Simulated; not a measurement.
**Is this Co3Si8Ni structure stable?**

It was reached by relaxing an invented guess, and it needn't be the stable form of this composition.

Theory: DFT PBE, scalar-relativistic, plane waves, PAW. Cutoff 420 eV, Γ-centred 8×8×8 mesh (12-atom cell), Gaussian smearing of 0.10 eV, no spin polarisation.

```cif
data_structure
_symmetry_space_group_name_H-M 'Pm-3m'
_symmetry_Int_Tables_number 221
_cell_length_a 5.3706
_cell_length_b 5.3706
_cell_length_c 5.3706
_cell_angle_alpha 90.000
_cell_angle_beta 90.000
_cell_angle_gamma 90.000
_cell_volume 154.90
loop_
_atom_site_label
_atom_site_type_symbol
_atom_site_symmetry_multiplicity
_atom_site_Wyckoff_symbol
_atom_site_fract_x
_atom_site_fract_y
_atom_site_fract_z
_atom_site_occupancy
Co1 Co 3 c 0.50000 0.00000 0.50000 1
Si1 Si 8 g 0.74786 0.25214 0.74786 1
Ni1 Ni 1 a 0.00000 0.00000 0.00000 1
```

Formation energies are uncorrected and refer to the elements' standard structures at the same level.

Question: These tests were run: energy against the elements; random kick, then relaxation without symmetry; phonons at Γ; elastic tensor. What do they show?

Answer:

```
                                         test                        result
                  energy against the elements                 −0.46 eV/atom
random kick, then relaxation without symmetry                       returns
                                 phonons at Γ  lowest optical mode 177 cm⁻¹
                               elastic tensor       least eigenvalue 89 GPa
```

It fails none of these tests. Other phases of the system weren't compared here, so this isn't yet thermodynamic stability. Phonons away from Γ weren't computed.

Trial moments died out on the coarse mesh, so the last step has no spin; another magnetic start might hold. The kick test ran on a coarse mesh. The run for the phonons used an 8×8×8 k mesh and Fermi–Dirac smearing of 0.15 eV. The run for the elastic tensor used an 8×8×8 k mesh and Fermi–Dirac smearing of 0.15 eV.

Wall time of the runs, where recorded: PBE single point (2 runs, 12 atoms), 2.4 to 8.2 s each; PBE cell relaxation (12 atoms), 17 s; PBE elastic-constant run (12 atoms), 6.1 min; PBE phonon run, 16 min. They ran on 4 threads of Arm Neoverse V1. Launch command: `dft run input.yaml --threads 4 --pin off --max-ram 8192MiB --backend cpu --events-out ev --progress --plain --runs-dir out`. The times give a sense of scale, and aren't a controlled comparison. The hosts were shared, so the times are rough. The program was a development build.
